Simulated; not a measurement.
# Equation of state of calcium, beta-Sn type

Computed with DFT, PBE, plane waves (420 eV) with PAW, scalar-relativistic.

The cell is scaled uniformly from the relaxed one, with fractional coordinates and shape fixed. Energies are extrapolated to zero smearing, pressures are those at the given smearing. Because the bonds are stretched with the cell, B₀ of this curve lies above the true bulk modulus of such a structure. Magnetic state: spin not included.

```csv
V (Å³/atom),E − E₀ (meV/atom),P (GPa)
37.889,28.9,2.03
39.612,11.9,1.24
41.334,2.7,0.57
43.056,0.0,0.00
44.778,2.9,-0.48
46.501,10.5,-0.89
48.223,22.1,-1.23
```

Fit a third-order Birch-Murnaghan equation.

V₀ = 42.98 Å³/atom, B₀ = 13.0 GPa, B₀′ = 3.1.

Run times: 7 timed runs behind this (PBE equation of state; inputs of 2 atoms) took 54 to 73 s of wall time each (median 65 s), on one thread (processor not recorded). The program was a development build.
